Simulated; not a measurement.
# CuYO2: a single-point run

Aim: a sound single-point run of CuYO2. The structure is shown as the input types it. The cell is built on a prototype (3R delafossite) and needn't be the phase found in nature.

Method: density functional or hybrid calculation with the settings of its input, plane waves (as first typed).

2 further runs of the same task are left out: 1 for a known fault of the program, 1 that didn't finish.

## 1. Starting point

The structure is trigonal, space group R-3m (No. 166). Conventional cell: a = 3.533 Å, b = 3.533 Å, c = 16.996 Å, α = 90.00°, β = 90.00°, γ = 120.00°. Cu (site symmetry -3m) is surrounded by 2 O at 1.81 Å. Around Y (site symmetry -3m) lie 6 O at 2.28 Å. O (site symmetry 3m) is surrounded by 1 Cu at 1.81 Å and 3 Y at 2.28 Å.

As a file:

```
Cu Y O
1.0
     1.76655    1.01992    5.66531
    -1.76655    1.01992    5.66531
     0.00000   -2.03984    5.66531
Cu Y O
1 1 2
Cartesian
  0.0000 0.0000 0.0000
  0.0000 0.0000 8.4980
  0.0000 0.0000 1.8085
  0.0000 0.0000 15.1875
```

## 2. Input and run

input.yaml reads:

```yaml
crystal:
  lattice:
    - [1.7665531337, 1.0199199272, 5.6653092106]
    - [-1.7665531337, 1.0199199272, 5.6653092106]
    - [0.0, -2.0398398546, 5.6653092105]
  atoms:
    - { symbol: Cu, position: [0.0, 0.0, 0.0] }
    - { symbol: "Y", position: [0.5, 0.5, 0.5] }
    - { symbol: O, position: [0.1064056242, 0.1064056242, 0.1064056242] }
    - { symbol: O, position: [0.8935943758, 0.8935943758, 0.8935943758] }
kpoints:
  mp_grid: { grid: [6, 6, 6] }
hamiltonian:
  xc: r2scan
scf:
  occupations: { method: fixed }
  n_extra_bands: 5
  max_iter: 87
output:
  forces: true
  stress: true
  eigenvalues: true
basis:
  ecutwfc: 40
```

The run is started by

```sh
$ dft run input.yaml --threads 4 --pin off --max-ram 3686MiB --backend cpu --events-out ev --progress --plain --runs-dir out
```

Q: Will this input give a usable result? If not, why, and what should change?

The SCF did not converge in 87 cycles. The density residual dr2 goes down and up again; it began at 2.4e3, its best value was 2.9e-4 and its last 0.00108 eV (threshold 1.0e-7). Its last energy is not a result.

The suspect setting: basis.ecutwfc is 40. The basis cutoff is far too low: the plane waves can't represent the orbitals near the cores. The potentials' recommended cutoff is 500 eV.

Fix: delete basis.ecutwfc (the default then holds).

Timing: of two timed runs behind this (inputs of 4 atoms; 1 unconverged or failed), the shorter lasted 1.1 s of wall time and the longer 1.2 s, on 4 threads (processor not recorded). The program was a development build.
